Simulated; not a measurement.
Cu Kα1 powder pattern (kinematic, no thermal factors).
```tsv
2θ (°)	relative intensity
10.59	1
21.26	33
27.66	14
29.70	68
35.15	100
42.90	26
43.31	5
48.92	44
52.17	30
53.91	15
54.94	1
57.13	2
58.28	10
61.66	19
62.60	8
67.07	7
67.22	5
67.37	8
74.16	2
74.31	10
76.61	2
78.47	1
79.46	8
82.43	17
83.27	3
87.04	3
87.32	7
87.46	14
```

The pattern is computed from a structure relaxed with DFT PBE+D3(BJ), scalar-relativistic, plane waves, PAW. No spin polarisation. Its elements are Ge, Se.

Problem. Give the structure.

Solution. GeSe.
Space group P3m1 (No. 156). a = 3.721 Å, b = 3.721 Å, c = 8.350 Å, α = 90.00°, β = 90.00°, γ = 120.00°
```csv
atom,site,symmetry,x,y,z
Ge,1a,3m.,0.0000,0.0000,0.9806
Ge,1c,3m.,0.6667,0.3333,0.6726
Se,1c,3m.,0.6667,0.3333,0.1502
Se,1b,3m.,0.3333,0.6667,0.5035
```

A pattern alone doesn't exclude other cells with like lines; this is the one computed.

The structure comes from a generated guess; another structure or a mixture of phases may lie lower.

Wall times with 4 atoms in the input, where recorded: PBE+D3(BJ) cell relaxation, 1.7 min; PBE+D3(BJ) single point, 3.9 min. They ran on one thread of Intel Xeon at 2.5 GHz (Skylake/Cascade Lake). The times give a sense of scale, and aren't a controlled comparison. The hosts were shared, and the program was a development build.
